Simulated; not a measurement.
# Guessed and relaxed cells of AlB3P4

This trial cell of AlB3P4 was written down by chemical analogy (P-4m2, No. 115). Its size is a guess.

start.cif

```cif
data_structure
_symmetry_space_group_name_H-M 'P-4m2'
_symmetry_Int_Tables_number 115
_cell_length_a 3.4200
_cell_length_b 3.4200
_cell_length_c 9.6900
_cell_angle_alpha 90.000
_cell_angle_beta 90.000
_cell_angle_gamma 90.000
_cell_volume 113.34
loop_
_atom_site_label
_atom_site_type_symbol
_atom_site_symmetry_multiplicity
_atom_site_Wyckoff_symbol
_atom_site_fract_x
_atom_site_fract_y
_atom_site_fract_z
_atom_site_occupancy
Al1 Al 1 a 0.00000 0.00000 0.00000 1
B1 B 2 f 0.50000 0.50000 0.73000 1
B2 B 1 d 0.00000 0.00000 0.50000 1
P1 P 2 g 0.00000 0.50000 0.61500 1
P2 P 2 g 0.00000 0.50000 0.14500 1
```

Level of theory: DFT PBE, scalar-relativistic, plane waves, PAW. Cutoff 420 eV, Gaussian smearing, Γ-centred meshes. Cell and atoms relax first on a coarse mesh, the cell is then made exact in the group found at 0.06 to 0.08 Å, and last on a converged mesh; the steps can't lower the symmetry of their start. No spin polarisation.

end.cif

```cif
data_structure
_symmetry_space_group_name_H-M 'P-4m2'
_symmetry_Int_Tables_number 115
_cell_length_a 3.3451
_cell_length_b 3.3451
_cell_length_c 9.8371
_cell_angle_alpha 90.000
_cell_angle_beta 90.000
_cell_angle_gamma 90.000
_cell_volume 110.08
loop_
_atom_site_label
_atom_site_type_symbol
_atom_site_symmetry_multiplicity
_atom_site_Wyckoff_symbol
_atom_site_fract_x
_atom_site_fract_y
_atom_site_fract_z
_atom_site_occupancy
Al1 Al 1 a 0.00000 0.00000 0.00000 1
B1 B 2 f 0.50000 0.50000 0.72736 1
B2 B 1 d 0.00000 0.00000 0.50000 1
P1 P 2 g 0.00000 0.50000 0.61364 1
P2 P 2 g 0.00000 0.50000 0.16079 1
```

The symmetry stays P-4m2 (No. 115). The volume per atom shrinks by 2.9 %, from 14.2 to 13.8 Å³. The shortest distance goes from 2.04 Å (B–P) to 2.00 Å (B–P).

```json
{
  "Volume per atom": "13.76 Å³",
  "Density": "2.77 g/cm³",
  "Energy over the elements": "−0.305 eV/atom",
  "Gap on the 10×10×4 mesh of the 8-atom cell": "0.51 eV"
}
```

The zero of energy is the elements' standard structures at the same level; no fitted shifts are applied. The references include black phosphorus. Whether it is stable depends on the other phases of the system, which aren't compared here.

The last run used Gaussian smearing of 0.02 eV. Kohn–Sham gaps at this level usually fall short of measured ones. The reference form of P is held partly by dispersion forces, which this level lacks. A later test with randomly moved atoms came back to the same energy, though modes that don't fit the test's cell weren't probed.

Cost: of two of the runs behind this (PBE cell relaxation; inputs of 8 atoms), the shorter took 13 s of wall time and the longer 69 s, on one thread of Arm Neoverse V2. Launch command: `dft run input.yaml --threads 1 --pin off --max-ram 2560MiB --backend cpu --events-out ev --progress --plain --runs-dir out`. The hosts were shared, so the times are rough. The program was a development build.
